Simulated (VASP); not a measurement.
VASP 6.6.1 run: SiC

INCAR

```
ENCUT = 600
NELM = 74
IBRION = 2
PREC = Accurate
ISIF = 3
NSW = 40
EDIFF = 1E-6
NBANDS = 16
SIGMA = 0.02
LCHARG = .FALSE.
LREAL = .FALSE.
LASPH = .TRUE.
ISMEAR = -1
GGA = PE
EDIFFG = -5E-3
LWAVE = .FALSE.
```

KPOINTS

```
KPOINTS created by Atomic Simulation Environment
0
Gamma
8 8 8
0 0 0
```

POSCAR

```
C  Si
 1.0000000000000000
     1.5268486063000000    0.8815264539000000    4.9866666666999997
    -1.5268486063000000    0.8815264539000000    4.9866666666999997
     0.0000000000000000   -1.7630529077999999    4.9866666666999997
 C   Si
   2   2
Cartesian
  0.0000000000000000 -0.0000000000000000  6.5450000000437489
 -0.0000000000000000  0.0000000000000000  8.4150000000562493
  0.0000000000000000  0.0000000000000001 14.0250000000937494
  0.0000000000000000  0.0000000000000000  0.9350000000062499
```

The recommended PBE PAW datasets give the neutral cell 16 valence electrons.

Command

```
mpirun -np 1 vasp_std
```

OSZICAR

```
N       E                     dE             d eps       ncg     rms          rms(c)
DAV:   1     0.277865428736E+02    0.27787E+02   -0.76251E+03  2080   0.999E+02
DAV:   2    -0.260087879788E+02   -0.53795E+02   -0.48801E+02  2912   0.158E+02
DAV:   3    -0.282717454172E+02   -0.22630E+01   -0.22511E+01  2656   0.295E+01
DAV:   4    -0.282885492069E+02   -0.16804E-01   -0.16799E-01  2720   0.307E+00
DAV:   5    -0.282887254624E+02   -0.17626E-03   -0.17625E-03  2744   0.298E-01    0.116E+01
DAV:   6    -0.263405173808E+02    0.19482E+01   -0.26812E+00  2672   0.105E+01    0.631E+00
DAV:   7    -0.261003635186E+02    0.24015E+00   -0.64029E-01  2688   0.515E+00    0.246E+00
DAV:   8    -0.260824996963E+02    0.17864E-01   -0.84243E-02  2728   0.175E+00    0.787E-01
DAV:   9    -0.260830438189E+02   -0.54412E-03   -0.49526E-03  2672   0.517E-01    0.257E-01
DAV:  10    -0.260831920068E+02   -0.14819E-03   -0.74602E-04  2784   0.205E-01    0.833E-02
...
  15 F= -.28790261E+02 E0= -.28790261E+02  d E =-.252126E-03
       N       E                     dE             d eps       ncg     rms          rms(c)
DAV:   1    -0.287902610159E+02    0.24630E-06   -0.74490E-06  2344   0.195E-02    0.123E-03
DAV:   2    -0.287902609704E+02    0.45542E-07   -0.84216E-08  1232   0.210E-03
  16 F= -.28790261E+02 E0= -.28790261E+02  d E =-.252014E-03
       N       E                     dE             d eps       ncg     rms          rms(c)
DAV:   1    -0.287902784976E+02   -0.17482E-04   -0.70480E-04  2080   0.182E-01    0.164E-02
DAV:   2    -0.287902746552E+02    0.38424E-05   -0.25558E-05  2808   0.368E-02    0.733E-03
DAV:   3    -0.287902739966E+02    0.65865E-06   -0.24453E-06  2320   0.102E-02
  17 F= -.28790274E+02 E0= -.28790274E+02  d E =-.130262E-04
```

From OUTCAR

```
k-points           NKPTS =     65   k-points in BZ     NKDIM =     65   number of bands    NBANDS=     16

   NELECT =      16.0000    total number of electrons

   dimension x,y,z NGX =    42 NGY =   42 NGZ =   42
   dimension x,y,z NGXF=    84 NGYF=   84 NGZF=   84

  energy-cutoff  :      600.00
  volume of cell :       44.35
      direct lattice vectors                 reciprocal lattice vectors
     1.548396215  0.893966971  5.340069018     0.322914765  0.186434927  0.062421166
    -1.548396215  0.893966971  5.340069018    -0.322914765  0.186434927  0.062421166
     0.000000000 -1.787933943  5.340069018     0.000000000 -0.372869853  0.062421166

 k-points in reciprocal lattice and weights: KPOINTS created by Atomic Simulation Env
   0.00000000  0.00000000  0.00000000       0.002
   0.12500000 -0.00000000  0.00000000       0.012
   0.25000000 -0.00000000  0.00000000       0.012
   0.37500000  0.00000000  0.00000000       0.012
   0.50000000 -0.00000000  0.00000000       0.006
   0.12500000  0.12500000  0.00000000       0.012
   0.25000000  0.12500000  0.00000000       0.023
   0.37500000  0.12500000  0.00000000       0.023
   ...

 E-fermi :   8.6027

 k-point     1 :       0.0000    0.0000    0.0000
  band No.  band energies     occupation
      1      -8.0625      2.00000
      2      -4.1701      2.00000
      3      -1.1588      2.00000
      4       5.7533      2.00000
      5       5.7533      2.00000
      6       7.2953      2.00000
      7       8.3793      1.99997
      8       8.3793      1.99997
      9      11.8070      0.00000
     10      12.0680      0.00000
     11      14.2984      0.00000
     12      14.2984      0.00000
     13      14.5711      0.00000
     14      14.7842      0.00000
     15      14.7842      0.00000
     16      19.8751      0.00000

 k-point     2 :       0.1250   -0.0000    0.0000
  band No.  band energies     occupation
      1      -7.8101      2.00000
      2      -3.9497      2.00000
      3      -0.9017      2.00000
      4       4.5741      2.00000
      5       5.4619      2.00000
      6       7.0925      2.00000
      7       7.2267      2.00000
      8       7.9809      2.00000
      9      12.1731      0.00000
     10      12.6735      0.00000
     11      13.4046      0.00000
     12      14.4712      0.00000
     13      14.7447      0.00000
     14      15.3358      0.00000
     15      15.5858      0.00000
     16      19.2789      0.00000

 k-point     3 :       0.2500   -0.0000    0.0000
  band No.  band energies     occupation
      1      -7.0834      2.00000
      2      -3.3124      2.00000
      3      -0.2836      2.00000
      4       2.5127      2.00000
      5       4.8709      2.00000
      6       4.9019      2.00000
      7       6.5403      2.00000
      8       7.2270      2.00000
      9      11.3990      0.00000
     10      12.6223      0.00000
     11      13.4009      0.00000
     12      14.8920      0.00000
     13      15.4380      0.00000
     14      16.0207      0.00000
     15      17.4237      0.00000
     16      18.0231      0.00000

 ...

  Total        0.0026598      0.0026598     -0.0029621      0.0000000      0.0000000      0.0000000
  in kB        0.0960869      0.0960869     -0.1070074      0.0000000      0.0000000      0.0000000
  external PRESSURE =       0.0283888 kB  Pullay stress =       0.0000000 kB

 POSITION                                       TOTAL-FORCE (eV/Angst)
 -----------------------------------------------------------------------------------
      0.00000      0.00000      7.20295         0.000000     -0.000000      0.000264
      0.00000      0.00000      8.81725         0.000000     -0.000000     -0.000264
      0.00000      0.00000     14.82725         0.000000      0.000000     -0.002568
      0.00000      0.00000      1.19296         0.000000     -0.000000      0.002568
 -----------------------------------------------------------------------------------
    total drift:                                0.000000     -0.000000      0.000000

  FREE ENERGIE OF THE ION-ELECTRON SYSTEM (eV)
  ---------------------------------------------------
  free  energy   TOTEN  =       -28.7902739966 eV

  energy  without entropy=      -28.7902738483  energy(sigma->0) =      -28.79027392
```

```
ionic step  ΔE (meV/atom)  volume (Å³)  largest force (eV/Å)  pressure (GPa)  electronic steps
         1            0.0        40.27                12.167           36.19                13
         2          135.0        54.52                 2.777            0.37                11
         3           49.7        52.76                 3.239            0.30                 9
         4          -64.6        50.92                 3.814            0.08                 9
         5         -450.0        45.45                 3.442            3.25                 9
         6         -540.2        42.83                 2.673           10.45                 8
         7         -540.2        42.99                 2.666            9.75                 6
        11         -671.9        45.13                 0.461           -3.41                 6
        12         -674.9        43.91                 0.323            2.18                 6
        13         -676.7        44.37                 0.059           -0.07                 6
        14         -676.7        44.33                 0.012            0.06                 5
        15         -676.7        44.33                 0.014            0.06                 2
        16         -676.7        44.33                 0.014            0.07                 2
        17         -676.8        44.35                 0.003            0.00                 3
```

It converged. Results: relaxed cell vector lengths 5.631, 5.631, 5.631 Å; relaxed cell volume 44.35 Å³.

 The volume moved far on the plane waves of the start cell, so a restart from CONTCAR is due.

On sound settings the PBE relaxation ends at 44.34 Å³.

The run took about 6.7 min on one core of a shared host (Intel Xeon 6975P-C) and held 0.29 GiB at most.
